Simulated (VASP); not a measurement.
# Static calculation, Cu3O

System: Cu$_{3}$O (rhenium trioxide prototype, strained and with displaced atoms), 4 atoms in the cell.

VASP input. INCAR
```
ISMEAR = -1
SIGMA = 0.15
ISIF = 2
LSORBIT = .TRUE.
MAGMOM = 0 0 0  0 0 0  0 0 0  0 0 0
LMAXMIX = 4
ISYM = -1
NBANDS = 82
LASPH = .TRUE.
NELM = 200
LREAL = .FALSE.
EDIFF = 1E-6
ALGO = Normal
GGA_COMPAT = .FALSE.
PREC = Accurate
ENCUT = 520.0
```

KPOINTS
```
mesh
0
Gamma
2 2 2
0.5 0.5 0.5
```

POSCAR
```
Cu3O
1.0
     4.089302    0.074626    0.113918
     0.074626    4.152763    0.089044
     0.113918    0.089044    4.354699
O Cu
1 3
Direct
  0.019347 0.426292 0.276072
  0.477950 0.303069 0.320180
  0.993543 0.891378 0.293011
  0.013278 0.341070 0.773386
```

Potentials (PBE.64), in the order of POSCAR: O Cu_pv

What the run gave

| Item | Value |
| --- | --- |
| Pressure | -8.99 GPa |
| Free energy TOTEN | -15.1667 eV |
| Energy (σ→0) | -15.0636 eV |
| Smearing term TS | 51.5 meV/atom |
| Gap on the mesh | none (metallic) |
| Valence electrons | 57 |
| Irreducible k-points | 8 |

```
atom  Fx (eV/Å)  Fy (eV/Å)  Fz (eV/Å)
  O1     -0.406     -0.042     -0.286
 Cu2      0.621     -0.165      0.042
 Cu3     -0.115      0.535      0.152
 Cu4     -0.100     -0.328      0.092
```

Stress in kB (compression positive), XX YY ZZ XY YZ ZX:
```
-85.31  -71.40  -113.03  -4.49  -4.22  -4.63
```

VASP prints the stress at a fixed plane-wave basis, so it holds the Pulay stress of this cutoff.

The k-mesh is coarse, so these values belong to this mesh and can lie far from the converged ones. The elements were drawn onto a prototype; most such cells aren't known phases.

Timing: the VASP run behind this (4 atoms in its input) took 3.2 min of wall time on one MPI rank (processor not recorded). Command: `vasp_ncl`. The host was shared, so the time is rough.
